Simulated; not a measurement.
All numbers below come from an electronic-structure code, DFT PBE, scalar-relativistic, plane waves, PAW. Settings: cutoff 420 eV, Γ-centred meshes spaced at most about 0.3 Å⁻¹, and about 0.25 Å⁻¹ or finer for metals (2π included), Gaussian smearing. No spin polarisation.

These are static total energies at zero pressure.

Question: Which of these relaxed structures of Sc4As3 is the lowest in energy?
A.

Space group I4/mmm (No. 139). a = 5.411 Å, b = 5.411 Å, c = 10.768 Å, α = 90.00°, β = 90.00°, γ = 90.00°
| atom | site | symmetry | x | y | z |
| --- | --- | --- | --- | --- | --- |
| Sc | 4e | 4mm | 0.0000 | 0.0000 | 0.2535 |
| Sc | 4c | mmm. | 0.0000 | 0.5000 | 0.0000 |
| As | 2b | 4/mmm | 0.5000 | 0.5000 | 0.0000 |
| As | 4d | -4m2 | 0.0000 | 0.5000 | 0.2500 |

B.

Space group Cmmm (No. 65). a = 7.608 Å, b = 10.764 Å, c = 3.841 Å, α = 90.00°, β = 90.00°, γ = 90.00°
```json
{"atom": "Sc", "site": "4h", "symmetry": "2mm", "x": "0.2488", "y": "0.0000", "z": "0.5000"}
{"atom": "Sc", "site": "4i", "symmetry": "m2m", "x": "0.5000", "y": "0.7488", "z": "0.0000"}
{"atom": "As", "site": "4f", "symmetry": "..2/m", "x": "0.2500", "y": "0.7500", "z": "0.5000"}
{"atom": "As", "site": "2a", "symmetry": "mmm", "x": "0.0000", "y": "0.0000", "z": "0.0000"}
```

Answer: B. The other, A, lies 10 meV/atom higher. Counting As atoms around Sc (those within 1.25 times the shortest such distance or 1.15 times the sum of covalent radii; a slash parts the counts of unlike sites): B has Sc 4/5; A has Sc 4/5. Both come from invented guesses. The lowest form computed isn't among them: it has space group I-43d (No. 220), 19.5 Å³/atom and lies 89 meV/atom below the best shown.

The k mesh leaves some 4 meV/atom of noise in the energy of each metallic cell. Cells relaxed within their symmetry can be saddle points. Some types were kept out of the candidates beforehand, so the set may lack a known form.
